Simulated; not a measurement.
Computed with DFT PBE, scalar-relativistic, plane waves, PAW. All cells share a 420 eV cutoff and Γ-centred k meshes spaced at most about 0.3 Å⁻¹ (2π included). No spin polarisation.

Temperature and zero-point effects are left out.

Question: Which of these relaxed structures of ScAl₃N₄ is the lowest in energy?
A. Space group P-4m2 (No. 115), tetragonal, a = 3.194 Å, c = 9.088 Å. Sc is surrounded by 4 N at 2.07 Å; Al on a site of symmetry 2mm has 4 N at 1.92–1.93 Å; Al on a site of symmetry -4m2 is surrounded by 4 N at 1.92 Å; around N on its first site lie 4 Al at 1.92 Å; 1 more site not described.
B. Space group P6_3mc (No. 186), hexagonal, a = 6.485 Å, c = 5.070 Å. Sc is surrounded by 4 N at 2.06–2.16 Å, 1 N at 2.91 Å and 12 Al at 3.13–3.24 Å; Al is surrounded by 4 N at 1.90–1.97 Å, 6 Al at 3.12–3.16 Å, 4 Sc at 3.13–3.24 Å and 1 N at 3.17 Å; around N on a site of symmetry m lie 3 Al at 1.90–1.91 Å and 1 Sc at 2.06 Å; N on a site of symmetry 3m has 3 Al at 1.97 Å and 1 Sc at 2.16 Å.

Answer: B. The other, A, lies 40 meV/atom higher. Counting N atoms around Al and Sc (those within 1.25 times the shortest such distance or 1.15 times the sum of covalent radii, 1.27 where that leaves under three): B has Sc 4, Al 4; A has Sc 4, Al 4. Both come from invented guesses. The lowest form computed isn't among them: it has Sc and Al ordered on wurtzite sites, space group Pmn2_1 (No. 31), 11.5 Å³/atom and lies 13 meV/atom below the best shown.

Cells relaxed within their symmetry can be saddle points. Some structure types and database cells were kept out of the candidates from the start, so a known form may be missing.
